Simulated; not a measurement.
Input

```yaml
crystal:
  lattice:
    - [4.457857647, 0.0, 0.0]
    - [0.0, 4.457857647, 0.0]
    - [0.0, 0.0, 4.457857647]
  atoms:
    - { symbol: Co, position: [0.0, 0.0, 0.0] }
    - { symbol: Co, position: [0.5, 0.5, 0.5] }
    - { symbol: Co, position: [0.25, 0.0, 0.5] }
    - { symbol: Co, position: [0.75, 0.0, 0.5] }
    - { symbol: Co, position: [0.5, 0.25, 0.0] }
    - { symbol: Co, position: [0.5, 0.75, 0.0] }
    - { symbol: Co, position: [0.0, 0.5, 0.25] }
    - { symbol: Co, position: [0.0, 0.5, 0.75] }
hamiltonian:
  xc: pbesol
  pseudopotentials:
    kind: paw
    paw:
      Co: "pseudopotentials/Co.paw"
basis:
  ecutwfc: 420
  fft_grid_basis: typed
kpoints:
  mp_grid: { grid: [6, 6, 6], shift: [0, 0, 0] }
magnetization:
  spin_polarized: false
scf:
  occupations: { method: fermi_dirac, width: 0.1 }
relax:
  max_steps: 60
  f_tol: 0.01
  cell: {}
```

Output

```
Warning: the record states the generating functional pbe (its physics header spells it `PBE`), which answers neither for hamiltonian.xc's functional nor for the pbesol family's — results may be inconsistent (PPs are generated against a specific XC)
Engine: dft, x86_64-unknown-linux-gnu
Pseudopotentials: kind: paw
Pseudopotential: Co, paw, valence charge 17, recommended cutoff 420 eV (normal) 
Functional definition: PBEsol
  exchange = pbesol_x
  correlation = pbesol_c
Crystal: 8 atoms, lattice volume = 88.589 Å³
Basis set: ecut = 420 eV, 1743 PW (Γ), exchange–correlation on 60×60×60 points (8 copies of the dense FFT grid, shifted against one another)
Bands: 82, of which v1, the nominal top of the filled ones, is band 68 counted from 1 (67 counted from 0)
Symmetry: 48 space group operations
Space group: Pm-3n (ITA 223), of the structure as read, at distance tolerance 4.5e-5 Å
k-points: 20 of 216
Non-local potential: Co, projectors of the file, l = 0: 3, l = 1: 2, l = 2: 3, l = 3: 1
PAW form: soft (Blöchl's): semilocal exchange-correlation on the pseudo side does not see the compensation charge
PAW frozen core: Co, regenerated for the run's functional, and the local potential with it (the file was generated under x = pbe(κ = 0.804, μ = 0.2195149727645171), c = pbe(β = 0.06672455060314922))
PAW one-centre angular grid: Co, 590 points (default); XC on 64 Gauss nodes
Initial density: superposition of atomic densities (neutral atoms: chi_scale 0, normalization atom), corrected by the library's trained network
Initial wavefunctions: pseudopotential atomic-orbital guess
Functional: x = pbesol(κ = 0.804, μ = 0.12345679012345678), c = pbesol(β = 0.046)
SCF iter   1: F=—  HF=-40740.952508 eV  |F-HF|=—  |Δ(HF+E_count)|=         —  Δρ=2.44e-2  dr2=2.83e-1  ethr=1.77e-3  ⟨swp⟩=4.3  Hψ=4634  notcnv=0  defer=6
SCF iter   2: F=—  HF=-40740.914444 eV  |F-HF|=—  |Δ(HF+E_count)|=   3.81e-2  Δρ=6.70e-3  dr2=2.79e-2  ethr=2.08e-4  ⟨swp⟩=2.5  Hψ=2727  notcnv=0  defer=17
SCF iter   3: F=—  HF=-40740.911732 eV  |F-HF|=—  |Δ(HF+E_count)|=   2.71e-3  Δρ=2.06e-3  dr2=3.14e-3  ethr=2.05e-5  ⟨swp⟩=1.0  Hψ=1623  notcnv=0  defer=17
SCF iter   4: F=—  HF=-40740.911254 eV  |F-HF|=—  |Δ(HF+E_count)|=   4.77e-4  Δρ=4.56e-4  dr2=7.05e-5  ethr=2.31e-6  ⟨swp⟩=1.6  Hψ=1676  notcnv=0  defer=17
SCF iter   5: F=—  HF=-40740.910913 eV  |F-HF|=—  |Δ(HF+E_count)|=   3.41e-4  Δρ=2.50e-4  dr2=2.32e-5  ethr=5.18e-8  ⟨swp⟩=2.5  Hψ=2627  notcnv=0  defer=17
SCF iter   6: F=—  HF=-40740.910918 eV  |F-HF|=—  |Δ(HF+E_count)|=   5.20e-6  Δρ=6.73e-5  dr2=9.45e-7  ethr=1.71e-8  ⟨swp⟩=2.0  Hψ=2990  notcnv=0  defer=17
SCF iter   7: F=—  HF=-40740.910918 eV  |F-HF|=—  |Δ(HF+E_count)|=   2.31e-7  Δρ=3.14e-5  dr2=8.29e-7  ethr=7.35e-11  ⟨swp⟩=5.0  Hψ=6442  notcnv=0
SCF iter   8: F=-40740.910918 eV  HF=-40740.910918 eV  |F-HF|=4.53e-9  |Δ(HF+E_count)|=   1.87e-8  Δρ=3.51e-6  dr2=9.61e-9  ethr=7.35e-11  ⟨swp⟩=3.0  Hψ=6034  notcnv=0
SCF 1 converged in 8 iterations: F = -40740.910918 eV  dr2 = 9.61e-9
...
iter 5 did not close the SCF: its close was put off for the readings that it lacked (scf_convergence_deferred on its scf_iter line)
SCF iter   5: F=-40741.356368 eV  HF=-40741.356368 eV  |F-HF|=1.46e-11  |Δ(HF+E_count)|=  4.22e-10  Δρ=1.19e-7  dr2=5.02e-12  ethr=1.00e-12  ⟨swp⟩=2.8  Hψ=2947  notcnv=0
SCF iter   6: F=-40741.356368 eV  HF=-40741.356368 eV  |F-HF|=7.28e-12  |Δ(HF+E_count)|=    0.00e0  Δρ=4.92e-8  dr2=1.07e-12  ethr=1.00e-12  ⟨swp⟩=2.8  Hψ=5056  notcnv=0
SCF 8 converged in 6 iterations: F = -40741.356368 eV  dr2 = 1.07e-12
relax step   8: F+E_penalty+E_count = -40741.35636783 eV  Δ(F+E_penalty+E_count) = +2.525e-4 eV  max|allowed force component| = 4.003e-17 eV/Å  Δτ_max = 0.0000 Å  P = +0.003 GPa  Ω = 81.457 Å³  stress off target by 2.62e-3 GPa  SCF on the basis re-selected at this cell (its energy is not comparable with the rows above)  (6 SCF iters)
basis re-selected at this cell: Δ(F+E_penalty+E_count) = +2.525e-4 eV, ΔP = +0.002 GPa vs the last step (what re-selecting the basis moved, of the pressure what is left beyond the Pulay correction that the steps carried, after the strain that the cell walked since its last selection, with what the two solves' SCF thresholds leave and, on support functions, any second-order correction that the steps lacked; it is no measure of the basis error at this ecutwfc). This SCF's stress stands 2.62e-3 GPa from its target on what of the cell is left free (relax.cell.stress_tol is 5.00e-2 GPa) and its largest allowed force component is 4.00e-17 eV/Å (relax.f_tol is 1.00e-2 eV/Å): within both
SCF converged after 6 iterations
Free energy (F): -40741.356368 eV
Harris-Foulkes:  -40741.356368 eV  (|F-HF|=7.28e-12)
Internal energy: -40740.595838 eV  (E = F + TS)
E sigma→0 (E₀):  -40740.976103 eV
Entropy (-TS):   -0.760530 eV (-95.066 meV/atom)
Fermi energy:    19.962422 eV
--- Per-component energies (eV) ---
  E_band       = -1775.310282
  E_kinetic    = 3650.978107
  E_local      = -22027.973265  (includes V_loc(G=0)·N_el)
  E_nonlocal   = 3644.536650
  E_hartree    = 9250.171989
  E_xc         = -1267.864350
  E_vxc        = -1643.979938  (∫ρ·V_xc dr)
  E_paw        = -11860.213453  (= ΣΔE_a)
  E_vpaw       = -3899.216356  (= ΣTr[D̂ρ^β])
  E_aug_tail   = 0.000387  (compensation charges beyond the density's cutoff)
  E_ewald      = -22131.739256
  E_core_change = 1.507354  (= ΣΔE_core)
  E_smearing   = -0.760530  (= −TS)
  E_closure    = -0.000000  (closes the sum)
  Σ components = -40741.356368   (vs F -40741.356368, Δ=0.00e0)
--- Forces (eV/Å), atoms counted from 1 ---
  atom   1  Co     0.00000000     0.00000000    -0.00000000
  atom   2  Co     0.00000000    -0.00000000     0.00000000
  atom   3  Co    -0.00000000    -0.00000000     0.00000000
  atom   4  Co     0.00000000     0.00000000    -0.00000000
  atom   5  Co     0.00000000     0.00000000    -0.00000000
  atom   6  Co    -0.00000000    -0.00000000     0.00000000
  atom   7  Co    -0.00000000     0.00000000    -0.00000000
  atom   8  Co     0.00000000    -0.00000000    -0.00000000
  max |Σ_I F_I| component: 5.72e-17 eV/Å
--- Stress (GPa, compression-positive) ---
        0.002624      -0.000000      -0.000000
       -0.000000       0.002624      -0.000000
       -0.000000      -0.000000       0.002624
  P = ⅓ Tr σ = 0.0026 GPa (0.026 kbar)
--- Relaxed structure (6 steps of the walk, 6 accepted, 2 SCFs on fresh bases) ---
  F+E_penalty+E_count = -40741.35636783 eV   max|allowed force component| = 4.003e-17 eV/Å   (the final SCF, on the basis selected at the relaxed cell)
  cell:  # Å, volume = 81.4574 Å³
    - [4.334877050780966, 3.7916745780123706e-34, 1.915899059260219e-34]
    - [-3.912045199536573e-34, 4.334877050780966, 0.0]
    - [5.1257822999056115e-34, 0.0, 4.334877050780966]
  atoms:
    - { symbol: Co, position: [2.0926823239822004e-34, 1.2671203601471496e-34, -2.0785836762458236e-35] }
    - { symbol: Co, position: [0.5, 0.5, 0.5] }
    - { symbol: Co, position: [0.25, -7.557718996038604e-35, 0.5] }
    - { symbol: Co, position: [0.7499999999999999, -6.072614556176906e-35, 0.5] }
    - { symbol: Co, position: [0.5, 0.25, -4.1346657700694976e-36] }
    - { symbol: Co, position: [0.5, 0.7499999999999999, -5.934792363841252e-36] }
    - { symbol: Co, position: [-4.6546632763563023e-35, 0.5, 0.25] }
    - { symbol: Co, position: [-3.5858381113043207e-35, 0.5, 0.7499999999999999] }
```

Command:

```sh
dft run input.yaml --threads 4 --pin off --max-ram 8192MiB --backend cpu --events-out ev --progress --plain --runs-dir out
```

On 4 threads of Intel(R) Xeon(R) Platinum 8488C (Sapphire Rapids) (shared host) this took about 15 s of wall time and 55 s of CPU time, with 0.58 GiB at the peak.
